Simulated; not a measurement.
Theory: DFT PBE, scalar-relativistic, plane waves, PAW. All cells share a 420 eV cutoff and Γ-centred k meshes spaced at most about 0.3 Å⁻¹ (about 0.25 or finer for metals, 2π included). Spin is collinear in cells that carry moments; the others ran without spin or lost their moments.

These are static total energies at zero pressure.

Compare these two cells of ZrMn2N2, each relaxed at this level.

A. (no moments)

```yaml
crystal:
  lattice:
    - [4.25070, 0.00000, 0.00000]
    - [-2.12535, 3.68121, 0.00000]
    - [0.00000, 0.00000, 3.53605]
  atoms:
    - { symbol: Zr, position: [0.00000, 0.00000, 0.50000] }
    - { symbol: Mn, position: [0.33333, 0.66667, 0.00000] }
    - { symbol: Mn, position: [0.66667, 0.33333, 0.00000] }
    - { symbol: N, position: [0.33333, 0.66667, 0.50000] }
    - { symbol: N, position: [0.66667, 0.33333, 0.50000] }
```

B. (opposed moments near 1.1 μB on the magnetic atoms, averaged by element; signs in the order of the file 0 0 + + − − 0 0 0 0)

```yaml
crystal:
  lattice:
    - [3.00971, 0.00000, 0.00000]
    - [-1.50485, 2.60648, 0.00000]
    - [0.00000, 0.00000, 13.40133]
  atoms:
    - { symbol: Zr, position: [0.00000, 0.00000, 0.75000] }
    - { symbol: Zr, position: [0.00000, 0.00000, 0.25000] }
    - { symbol: Mn, position: [0.33333, 0.66667, 0.57509] }
    - { symbol: Mn, position: [0.66667, 0.33333, 0.42491] }
    - { symbol: Mn, position: [0.33333, 0.66667, 0.07509] }
    - { symbol: Mn, position: [0.66667, 0.33333, 0.92491] }
    - { symbol: N, position: [0.33333, 0.66667, 0.85844] }
    - { symbol: N, position: [0.66667, 0.33333, 0.14156] }
    - { symbol: N, position: [0.33333, 0.66667, 0.35844] }
    - { symbol: N, position: [0.66667, 0.33333, 0.64156] }
```

Problem. Which is lower in energy, and by how much?

Solution. B is lower, by 122 meV/atom. A has space group P6/mmm (No. 191), 11.1 Å³/atom and no gap on its mesh; B has space group P-3m1 (No. 164), 10.5 Å³/atom and no gap. Counting N atoms around Mn and Zr (those within 1.25 times the shortest such distance or 1.15 times the sum of covalent radii, 1.27 where that leaves under three), A has Zr 6, Mn 2 and B has Zr 6, Mn 3. Their magnetic states differ too, which can make part of the margin. The denser one is the lower, and pressure would at first widen the difference. Both come from invented guesses. The lowest form computed isn't among them: it has space group Immm (No. 71), 11.5 Å³/atom and lies 26 meV/atom below the best shown.

A magnetic state wasn't ruled out in cells without spin, among them P6/mmm. Another magnetic order may lie lower. Cells relaxed within their symmetry can be saddle points. Some candidate types were left out of the draw beforehand, so a known form may be missing.
